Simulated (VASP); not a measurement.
# InGa3As4 (P-43m) in VASP: further runs

The runs below take InGa3As4 through phonons, dielectric tensor, with PBEsol.

Program: VASP 6.6.1. These are calculated values, not measurements. Logs are shortened: lines on timing, memory, paths and dates and some standing lists are left out, and cuts for length are marked.

## Step 1: The crystal as given

Symmetry: P-43m, No. 215, cubic system. Conventional cell: a = 5.771 Å, b = 5.771 Å, c = 5.771 Å, α = 90.00°, β = 90.00°, γ = 90.00°. Around In (site symmetry -43m) lie 4 As at 2.59 Å. Ga (site symmetry -42m) is surrounded by 4 As at 2.47 Å. Around As (site symmetry 3m) lie 3 Ga at 2.47 Å and 1 In at 2.59 Å.

The cell was built by a generator and needn't be a form met in nature.

## Step 2: Phonons, PBEsol

POSCAR reads:

```
InGa3As4
1.0
    5.7712590558     -0.0000000000      0.0000000000
    0.0000000000     -5.7712590558      0.0000000000
    0.0000000000     -0.0000000000     -5.7712590558
  In              Ga              As
     1     3     4
Direct
     0.0000000000000000    0.5000000000000000    0.5000000000000000
     0.5000000000000000    0.0000000000000000    0.5000000000000000
     0.5000000000000000    0.5000000000000000    1.0000000000000000
     0.0000000000000000    0.0000000000000000    1.0000000000000000
     0.2594455128817232    0.2405544871182767    0.2405544871182767
     0.7405544871182768    0.7594455128817232    0.2405544871182767
     0.7405544871182768    0.2405544871182767    0.7594455128817232
     0.2594455128817232    0.7594455128817232    0.7594455128817232
```

INCAR.step1 reads:

```
PREC = Accurate ; ENCUT = 600
EDIFF = 1E-8 ; ISMEAR = 0
SIGMA = 0.03 ; LREAL = False
LASPH = True ; NELM = 80
ALGO = Normal ; ISIF = 3
LWAVE = False ; LCHARG = False
GGA = PS ; KPAR = 2
IBRION = 2 ; NSW = 40
EDIFFG = -0.002
```

INCAR.step2 reads:

```
PREC = Accurate ; ENCUT = 600
EDIFF = 1E-8 ; ISMEAR = 0
SIGMA = 0.03 ; LREAL = False
LASPH = True ; NELM = 80
ALGO = Normal ; ISIF = 2
LWAVE = False ; LCHARG = False
GGA = PS ; KPAR = 2
IBRION = 6 ; NFREE = 2
POTIM = 0.015 ; NSW = 1
```

KPOINTS reads:

```
Automatic mesh
0
Gamma
  4 4 4
```

Potentials or basis: VASP PAW PBE potentials, release 64 (In_d, Ga_d, As).

The run is started by

```console
$ cat potpaw_PBE.64/In_d/POTCAR potpaw_PBE.64/Ga_d/POTCAR potpaw_PBE.64/As/POTCAR > POTCAR
$ cp INCAR.step1 INCAR
$ mpirun -np 2 vasp_std > vasp.out
$ cp CONTCAR POSCAR
$ cp INCAR.step2 INCAR
$ mpirun -np 2 vasp_std > vasp.out
```

OUTCAR:

```text
PREC = Accurate
   ENCUT = 600
   EDIFF = 1E-8
   ISMEAR = 0
   LREAL = False
   LASPH = True
   NELM = 80
   ISIF = 2
   GGA = PS
   IBRION = 6
   NFREE = 2
   POTIM = 0.015
   NSW = 1

 ion  position               nearest neighbor table
   1  0.000  0.500  0.500-   5 2.59   6 2.59   7 2.59   8 2.59
   2  0.500  0.000  0.500-   5 2.47   6 2.47   7 2.47   8 2.47
   3  0.500  0.500  0.000-   5 2.47   6 2.47   7 2.47   8 2.47
   4  0.000  0.000  0.000-   5 2.47   6 2.47   7 2.47   8 2.47
   5  0.259  0.241  0.241-   2 2.47   3 2.47   4 2.47   1 2.59
   6  0.741  0.759  0.241-   2 2.47   3 2.47   4 2.47   1 2.59
   7  0.741  0.241  0.759-   2 2.47   3 2.47   4 2.47   1 2.59
   8  0.259  0.759  0.759-   2 2.47   3 2.47   4 2.47   1 2.59

  LATTYP: Found a simple cubic cell.
 ALAT       =     5.7702296986

  Lattice vectors:

 A1 = (   5.7702296986,   0.0000000000,   0.0000000000)
 A2 = (   0.0000000000,  -5.7702296986,   0.0000000000)
 A3 = (   0.0000000000,   0.0000000000,  -5.7702296986)

Analysis of symmetry for initial positions (statically):
=====================================================================
 Subroutine PRICEL returns:
 Original cell was already a primitive cell.

 Routine SETGRP: Setting up the symmetry group for a
 simple cubic supercell.

 Subroutine GETGRP returns: Found 24 space group operations
 (whereof  8 operations were pure point group operations)
 out of a pool of 48 trial point group operations.

The static configuration has the point symmetry D_2d.
 The point group associated with its full space group is T_d .

Analysis of symmetry for dynamics (positions and initial velocities):
=====================================================================
 Subroutine PRICEL returns:
 Original cell was already a primitive cell.

 Routine SETGRP: Setting up the symmetry group for a
 simple cubic supercell.

 Subroutine GETGRP returns: Found 24 space group operations
 (whereof  8 operations were pure point group operations)
 out of a pool of 48 trial point group operations.

The dynamic configuration has the point symmetry D_2d.
 The point group associated with its full space group is T_d .

[... 152 lines left out ...]
  --------------------------------------------------------------------------------------
  -------------------------------------------------------------------------------------
  Total        0.0007796      0.0007796      0.0007796      0.0000000      0.0000000      0.0000000
  in kB        0.0065013      0.0065013      0.0065013      0.0000000      0.0000000      0.0000000
  external PRESSURE =       0.0065013 kB  Pullay stress =       0.0000000 kB
[... 323 lines left out ...]
--------------------------------------- Ionic step        9  -------------------------------------------

 number of electron      72.0000052 magnetization

 Free energy of the ion-electron system (eV)
  ---------------------------------------------------
  ext. energy  EPLUGINS =         0.00000000
  ---------------------------------------------------
  free energy    TOTEN  =       -35.60193858 eV

  energy without entropy =      -35.60177139  energy(sigma->0) =      -35.60185499

 E-fermi :   3.9507     XC(G=0):  -9.6074

 val. band max:        3.9120130481   @ k =   0.0000   0.0000   0.0000
 cond. band min:       3.9839589709   @ k =   0.0000   0.0000   0.0000
 fundamental gap:      0.0719459229
 Fermi energy:         3.9506770568

 k-point     1 :       0.0000    0.0000    0.0000
  band No.  band energies     occupation
      1     -10.9573      2.00000
      2     -10.9572      2.00000
      3     -10.9562      2.00000
      4     -10.8681      2.00000
      5     -10.8648      2.00000
      6     -10.8644      2.00000
[... 1128 lines left out ...]
  FREE ENERGIE OF THE ION-ELECTRON SYSTEM (eV)
  ---------------------------------------------------
  free  energy   TOTEN  =       -35.6019385837 eV

  energy  without entropy=      -35.6017713875  energy(sigma->0) =      -35.60185499

 INTERNAL STRAIN TENSORS FROM DISPLACED ATOMS
 ============================================

 INTERNAL STRAIN TENSOR FOR ION    1 for displacements in x,y,z  (eV/Angst):
          X           Y           Z          XY          YZ          ZX
  --------------------------------------------------------------------------------
  x     0.00000     0.00000     0.00000     0.00000     9.20776     0.00000
  y     0.00000     0.00000     0.00000     0.00000     0.00000     9.20776
  z     0.00000     0.00000     0.00000     9.20776     0.00000     0.00000

 INTERNAL STRAIN TENSOR FOR ION    8 for displacements in x,y,z  (eV/Angst):
          X           Y           Z          XY          YZ          ZX
  --------------------------------------------------------------------------------
  x    -0.57398    -0.44141    -0.44141     0.77044    -7.24222     0.77044
  y     0.44141     0.57398     0.44141    -0.77044     0.77044    -7.24222
  z     0.44141     0.44141     0.57398    -7.24222     0.77044    -0.77044

 Eigenvectors and eigenvalues of the dynamical matrix
 ----------------------------------------------------

   1 f  =    7.440698 THz    46.751283 2PiTHz  248.194961 cm-1    30.772239 meV
             X         Y         Z           dx          dy          dz
      0.000000 -2.885115 -2.885115    -0.043321    0.025145    0.024707
      2.885115  0.000000 -2.885115    -0.302616    0.175648    0.202275
      2.885115 -2.885115  0.000000    -0.302616    0.205861    0.172588
      0.000000  0.000000  0.000000    -0.354669    0.175648    0.172588
      1.497221 -1.387893 -1.387893     0.336903   -0.176443   -0.173159
      4.273008 -4.382336 -1.387893     0.245432   -0.267913   -0.105866
      4.273008 -1.387893 -4.382336     0.243811   -0.107529   -0.266250
      1.497221 -4.382336 -4.382336     0.152341   -0.016059   -0.012775
[... 243 lines left out ...]
  24 f/i=    0.008246 THz     0.051809 2PiTHz    0.275044 cm-1     0.034101 meV
             X         Y         Z           dx          dy          dz
      0.000000 -2.885115 -2.885115     0.388293    0.087617    0.166941
      2.885115  0.000000 -2.885115     0.300279    0.067757    0.128488
      2.885115 -2.885115  0.000000     0.300279    0.067436    0.129101
      0.000000  0.000000  0.000000     0.298855    0.067757    0.129101
      1.497221 -1.387893 -1.387893     0.312281    0.071472    0.135001
      4.273008 -4.382336 -1.387893     0.311605    0.070797    0.133077
      4.273008 -1.387893 -4.382336     0.311926    0.069227    0.134647
      1.497221 -4.382336 -4.382336     0.311251    0.069902    0.133431

 ELASTIC MODULI CONTR FROM IONIC RELAXATION (kBar)
 Direction    XX          YY          ZZ          XY          YZ          ZX
 --------------------------------------------------------------------------------
 XX          -1.8820     -1.8310     -1.8310     -0.0000      0.0000     -0.0000
 YY          -1.8310     -1.8820     -1.8310     -0.0000     -0.0000     -0.0000
 ZZ          -1.8310     -1.8310     -1.8820     -0.0000     -0.0000     -0.0000
 XY          -0.0000     -0.0000     -0.0000   -213.0925     -0.0000      0.0000
 YZ           0.0000      0.0000      0.0000     -0.0000   -213.0925     -0.0000
 ZX          -0.0000     -0.0000      0.0000      0.0000     -0.0000   -213.0925
 --------------------------------------------------------------------------------
```

OSZICAR.step1:

```text
N       E                     dE             d eps       ncg     rms          rms(c)
DAV:   1     0.677855342606E+03    0.67786E+03   -0.35740E+04   901   0.243E+03
DAV:   2     0.811015492596E+02   -0.59675E+03   -0.58450E+03   908   0.609E+02
DAV:   3    -0.286501460817E+02   -0.10975E+03   -0.10533E+03   966   0.204E+02
DAV:   4    -0.362525954657E+02   -0.76024E+01   -0.75352E+01  1093   0.506E+01
[... 43 lines left out ...]
DAV:   2    -0.356030564298E+02   -0.12691E-07   -0.26444E-06  1076   0.115E-02    0.138E-03
DAV:   3    -0.356030563539E+02    0.75966E-07   -0.19205E-07  1154   0.322E-03    0.676E-04
DAV:   4    -0.356030563155E+02    0.38372E-07   -0.14692E-08   655   0.858E-04    0.302E-04
DAV:   5    -0.356030562891E+02    0.26384E-07   -0.27133E-09   501   0.529E-04    0.473E-05
DAV:   6    -0.356030562879E+02    0.11751E-08   -0.13541E-09   490   0.348E-04
   5 F= -.35603056E+02 E0= -.35602977E+02  d E =-.845746E-06
```

Wall time 7.7 min (2 MPI ranks of Intel Xeon 6975P-C (Granite Rapids), shared host); peak memory 0.66 GiB.

Results:

| Item | Value |
| --- | --- |
| Relaxed volume | 24.02 Å³/atom |
| Relaxed cell | a = 5.770 Å, b = 5.770 Å, c = 5.770 Å, α = 90.00°, β = 90.00°, γ = 90.00° |
| Space group after relaxing (to 0.05 Å) | P-43m (No. 215) |
| Highest phonon frequency at Γ, LO-TO splitting left out | 248 cm⁻¹ |

Final structure:
```cif
data_structure
_symmetry_space_group_name_H-M 'P 1'
_symmetry_Int_Tables_number 1
_cell_length_a 5.7702
_cell_length_b 5.7702
_cell_length_c 5.7702
_cell_angle_alpha 90.000
_cell_angle_beta 90.000
_cell_angle_gamma 90.000
_cell_volume 192.12
loop_
_atom_site_label
_atom_site_type_symbol
_atom_site_fract_x
_atom_site_fract_y
_atom_site_fract_z
_atom_site_occupancy
In1 In 0.00000 0.50000 0.50000 1
Ga1 Ga 0.50000 0.00000 0.50000 1
Ga2 Ga 0.50000 0.50000 0.00000 1
Ga3 Ga 0.00000 0.00000 0.00000 1
As1 As 0.25947 0.24053 0.24053 1
As2 As 0.74053 0.75947 0.24053 1
As3 As 0.74053 0.24053 0.75947 1
As4 As 0.25947 0.75947 0.75947 1
```

Phonon frequencies in cm⁻¹ (negative: imaginary):
| q point | frequencies |
| --- | --- |
| (0.000, 0.000, 0.000) | 0 0 0 57 57 57 72 72 72 204 204 211 211 211 215 232 232 232 237 237 237 248 248 248 |

Caveat: the PAW data sets were made with another functional, which shifts forces and pressure a little.

(Continued in part 2 of 2.)
